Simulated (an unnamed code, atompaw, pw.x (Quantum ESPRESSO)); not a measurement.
**pw.x on bcc Os: one setting changed**

Potential: PAW, atompaw 4.2.0.5, PBE; core [Kr] 4d10 4f14, reference 5s2 5p6 5d6 6s2 6p0; waves: 5s (bound): rc 1.30 bohr; 6s (bound): rc 2.10 bohr; 5p (bound): rc 1.30 bohr; 6p (bound, empty): rc 2.10 bohr; 5d (bound): rc 2.10 bohr; 5d channel at 3.75 Ry: rc 2.10 bohr; local part: bessel scheme, radius 1.50 bohr; core correction: smooth core density matched at 1.85 bohr; augmentation: sinc compensation charge, radius 1.75 bohr; PAW radius 2.10 bohr; waves and projectors: custom polynom vanderbiltortho.

The reference run (k-mesh 15³, cutoffs 85/850 Ry, Fermi–Dirac 0.01 Ry, mixing_beta 0.4, conv_thr 1e-9, no spin) gives -1.59 GPa at 14.794 Å³/atom, where all-electron LAPW gives -0.02 GPa. This run, with its own iteration cap, changes nbnd to 7, a wrong or extreme entry chosen on purpose.

```
&control
  calculation='scf', prefix='x', pseudo_dir='./', outdir='./tmp', tstress=.true., disk_io='none'
/
&system
  ibrav=0, nat=1, ntyp=1, ecutwfc=85, ecutrho=850, nbnd=7,
  occupations='smearing', smearing='fd', degauss=0.01
/
&electrons
  conv_thr=1e-09, mixing_beta=0.4, electron_maxstep=70
/
ATOMIC_SPECIES
Os 1.0 Os.UPF
CELL_PARAMETERS angstrom
  -1.54647133 1.54647133 1.54647133
  1.54647133 -1.54647133 1.54647133
  1.54647133 1.54647133 -1.54647133
ATOMIC_POSITIONS crystal
Os 0.0000 0.0000 0.0000
K_POINTS automatic
15 15 15 0 0 0
```

```bash
pw.x < Os.scf.in > Os.scf.out
```

Question: How does the run end?

Answer: It stops with "setup: too few bands". There must be at least as many bands as half the electrons, and more with smearing.

```
Error in routine setup (1):
     too few bands
```

The run took about 0.8 s on one core of a shared host (AMD EPYC 7R43 64-Core Processor, 256 threads, 1004 GiB, load 64).

Quantum ESPRESSO was version 7.5.
